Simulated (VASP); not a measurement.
ZnCdS2, 4 atoms in the cell. It takes space group P-4m2 (No. 115, tetragonal). The conventional cell has a = 4.023 Å, b = 4.023 Å, c = 5.715 Å, α = 90.00°, β = 90.00°, γ = 90.00°. Zn (site symmetry -4m2) has 4 S at 2.39 Å as nearest neighbours. Cd (site symmetry -4m2) is surrounded by 4 S at 2.55 Å. S (site symmetry 2mm) has 2 Zn at 2.39 Å and 2 Cd at 2.55 Å as nearest neighbours. The cell was built by a generator and needn't be a form met in nature.

| Property | Result |
| --- | --- |
| Program | VASP 6.6.1 |
| Task | relaxation of cell and atoms |
| Functional | PBE |
| Potentials or basis | VASP PAW PBE potentials, release 64 (Zn, Cd, S) |
| Cutoff | 520 eV |
| k mesh | 6 × 6 × 4 |
| Occupations | gaussian, width 0.03 eV |
| Spin | no spin polarisation |
| Further INCAR settings | ALGO = Normal; EDIFF = 1e-06; IBRION = 2; EDIFFG = -0.01; NSW = 90; ISIF = 3 |

Potentials or basis: VASP PAW PBE potentials, release 64 (Zn, Cd, S).

Run with:

```sh
$ cat potpaw_PBE.64/Zn/POTCAR potpaw_PBE.64/Cd/POTCAR potpaw_PBE.64/S/POTCAR > POTCAR
$ mpirun -np 8 vasp_std > vasp.out
```

Hardware: 8 MPI ranks on AMD EPYC 9R45 (Zen 5), on a shared host.

Task: Estimate the wall time of this run.

Result: It took 33 s on 8 MPI ranks on AMD EPYC 9R45 (Zen 5), with other jobs on the host, peak memory 0.25 GiB a rank. Counts: scf iterations 58, k points 30, ion steps 9.
